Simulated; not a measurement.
**Be started on a Sn site in chalcopyrite ZnSnP2, 64 atoms, charge −2**

All numbers come from an electronic-structure code (PAW, plane waves, no spin–orbit coupling) at the single k point (¼, ¼, ¼) without its symmetry partners. The atoms were relaxed with PBEsol in a fixed cell; other functionals are single points on those atoms unless said otherwise. The valence top and gap of the host come from its small cell on a dense mesh, with the band extrema sought between the mesh points, lined up by the mean potential, PBEsol gap 0.80 eV, HSE06 gap 1.72 eV, r²SCAN gap 1.29 eV. The charge correction uses an assumed dielectric constant of 10.

Relaxed structure:

```yaml
crystal:
  lattice:
    - [11.24383, -0.00024, -0.00005]
    - [-0.00024, 11.24383, -0.00005]
    - [-0.00005, -0.00005, 11.28096]
  atoms:
    - { symbol: Zn, position: [0.99963, 0.00010, 0.99936] }
    - { symbol: Zn, position: [0.99920, 0.50029, 0.99972] }
    - { symbol: Zn, position: [0.49978, 0.99967, 0.99836] }
    - { symbol: Zn, position: [0.49923, 0.49960, 0.99885] }
    - { symbol: Zn, position: [0.00019, 0.25104, 0.24980] }
    - { symbol: Zn, position: [0.00052, 0.74893, 0.24918] }
    - { symbol: Zn, position: [0.50604, 0.25572, 0.25653] }
    - { symbol: Zn, position: [0.49523, 0.74362, 0.25599] }
    - { symbol: Zn, position: [0.25077, 0.00006, 0.74955] }
    - { symbol: Zn, position: [0.25508, 0.49498, 0.74234] }
    - { symbol: Zn, position: [0.74857, 0.99801, 0.74909] }
    - { symbol: Zn, position: [0.74257, 0.50378, 0.74092] }
    - { symbol: Zn, position: [0.25494, 0.25734, 0.50482] }
    - { symbol: Zn, position: [0.25635, 0.74475, 0.49548] }
    - { symbol: Zn, position: [0.74289, 0.25450, 0.49520] }
    - { symbol: Zn, position: [0.74299, 0.74121, 0.50303] }
    - { symbol: Sn, position: [0.00037, 0.00006, 0.50099] }
    - { symbol: Sn, position: [0.00030, 0.50034, 0.49964] }
    - { symbol: Sn, position: [0.50048, 0.00022, 0.50110] }
    - { symbol: Sn, position: [0.25193, 0.00139, 0.25193] }
    - { symbol: Sn, position: [0.25777, 0.50582, 0.25809] }
    - { symbol: Sn, position: [0.74968, 0.00054, 0.25127] }
    - { symbol: Sn, position: [0.74356, 0.49730, 0.25702] }
    - { symbol: Sn, position: [0.25235, 0.25233, 0.00126] }
    - { symbol: Sn, position: [0.25191, 0.74963, 0.00033] }
    - { symbol: Sn, position: [0.74966, 0.25137, 0.00044] }
    - { symbol: Sn, position: [0.74918, 0.74903, 0.99987] }
    - { symbol: Sn, position: [0.00030, 0.25145, 0.75003] }
    - { symbol: Sn, position: [0.99955, 0.74940, 0.74969] }
    - { symbol: Sn, position: [0.49709, 0.25717, 0.74337] }
    - { symbol: Sn, position: [0.50368, 0.74188, 0.74195] }
    - { symbol: Be, position: [0.49806, 0.49817, 0.49796] }
    - { symbol: P, position: [0.11373, 0.12467, 0.12415] }
    - { symbol: P, position: [0.11574, 0.62294, 0.12565] }
    - { symbol: P, position: [0.61193, 0.12551, 0.12534] }
    - { symbol: P, position: [0.61193, 0.62401, 0.12523] }
    - { symbol: P, position: [0.13821, 0.12699, 0.62491] }
    - { symbol: P, position: [0.13754, 0.62550, 0.62464] }
    - { symbol: P, position: [0.63711, 0.12628, 0.62575] }
    - { symbol: P, position: [0.61972, 0.60816, 0.60747] }
    - { symbol: P, position: [0.38834, 0.37626, 0.12831] }
    - { symbol: P, position: [0.38825, 0.87442, 0.12720] }
    - { symbol: P, position: [0.88464, 0.37704, 0.12746] }
    - { symbol: P, position: [0.88639, 0.87513, 0.12509] }
    - { symbol: P, position: [0.37627, 0.13917, 0.37700] }
    - { symbol: P, position: [0.39074, 0.62380, 0.39153] }
    - { symbol: P, position: [0.87472, 0.13829, 0.37617] }
    - { symbol: P, position: [0.87463, 0.63707, 0.37472] }
    - { symbol: P, position: [0.12613, 0.36370, 0.37407] }
    - { symbol: P, position: [0.12566, 0.86195, 0.37461] }
    - { symbol: P, position: [0.61154, 0.37801, 0.38974] }
    - { symbol: P, position: [0.62394, 0.86181, 0.37452] }
    - { symbol: P, position: [0.37561, 0.11584, 0.87236] }
    - { symbol: P, position: [0.37372, 0.61190, 0.87205] }
    - { symbol: P, position: [0.87356, 0.11287, 0.87367] }
    - { symbol: P, position: [0.87140, 0.61067, 0.87141] }
    - { symbol: P, position: [0.37803, 0.38931, 0.61036] }
    - { symbol: P, position: [0.36292, 0.87321, 0.62449] }
    - { symbol: P, position: [0.86185, 0.37386, 0.62297] }
    - { symbol: P, position: [0.86059, 0.87155, 0.62223] }
    - { symbol: P, position: [0.12705, 0.38821, 0.87429] }
    - { symbol: P, position: [0.12547, 0.88645, 0.87521] }
    - { symbol: P, position: [0.62553, 0.38742, 0.87374] }
    - { symbol: P, position: [0.62280, 0.88308, 0.87257] }
```

Chemical potentials μ are those of reference phases of the elements at zero temperature by the same functional (the usual solids, diamond for C, grey Sn, and the molecules H2, N2, O2, F2, Cl2, Br2 and S8).

| functional | E(defect) − E(host) − Σ nμ + q·E_VBM (eV) | monopole (eV) | alignment (eV) | formation energy at E_F = VBM (eV) | moment (μB) | wall time, shared host |
| --- | --- | --- | --- | --- | --- | --- |
| PBEsol | 0.34 | 0.73 | 0.16 | 1.23 | 0 (no spin) | 5.5 s on NVIDIA GB200 (relaxation) |
| HSE06 | 0.90 | 0.73 | 0.19 | 1.82 | 0 (no spin) | 26 s on NVIDIA GB200 |
| r²SCAN | 0.40 | 0.73 | 0.18 | 1.31 | 0 (no spin) | 4.8 s on NVIDIA GB200 |

HSE06 one-electron levels near the gap (the ten most localised at most), from the host's valence top, not corrected for the charge's images:

```
level (eV)  spin  filling  atoms sharing it  element of the atom with most weight
      1.94  both     0.00              56.4                                spread
```

r²SCAN one-electron levels near the gap (the ten most localised at most), from the host's valence top, not corrected for the charge's images:

| level (eV) | spin | filling | atoms sharing it | element of the atom with most weight |
| --- | --- | --- | --- | --- |
| -0.28 | both | 2.00 | 47.6 | spread |
| 1.46 | both | 0.00 | 57.1 | spread |

All elements are taken at their own reference at once; growth conditions shift these energies, within the limits that competing phases set.

One k point and a cell of this size can leave errors of several tenths of an eV in such numbers.
